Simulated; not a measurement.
**From the elastic tensor of P to moduli and sound speeds**

Method: DFT PBE, scalar-relativistic, plane waves, PAW. Plane waves to 420 eV; Γ-centred k mesh 24×24×24; Fermi-Dirac smearing of 0.15 eV. No spin polarisation.

Space group Pm-3m (No. 221), cubic, a = 2.447 Å. P is surrounded by 6 P at 2.45 Å.

The cell was found from a structure generator's guess, not taken from experiment. In a metal, frequencies and elastic constants depend on the k mesh and the smearing, soft modes and shear constants most. This form isn't the element's ground state: it lies 89 meV/atom above the standard structure at this level.

Relaxed-ion constants (GPa, on the Cartesian axes of the calculation):
C11 = 218.8, C12 = 49.5, C13 = 49.5, C22 = 218.8, C23 = 49.5, C33 = 218.8, C44 = 64.1, C55 = 64.1, C66 = 64.1 GPa; the others vanish.

Density 3.509 g/cm³; 1 atom in 14.66 Å³.

```
Bulk modulus, Voigt / Reuss / Hill          : 106.0 / 106.0 / 106.0 GPa
Shear modulus, Voigt / Reuss / Hill         : 72.3 / 71.0 / 71.6 GPa
Young's modulus                             : 175 GPa
Poisson ratio                               : 0.224
Pugh ratio B/G                              : 1.48 (under 1.75, the rule of thumb for brittle)
Universal anisotropy index                  : 0.09
Longitudinal and transverse sound speeds    : 7577 and 4518 m/s
Debye temperature from the mean sound speed : 608 K
```

Timing: the PBE elastic-constant run behind this took 78 s (wall time) on one thread of Arm Neoverse V2, with a peak memory of 0.55 GiB. The command was `dft run input.yaml --threads 1 --pin off --max-ram 2560MiB --backend cpu --events-out ev --progress --plain --runs-dir out`. The host was shared, and the program was a development build.
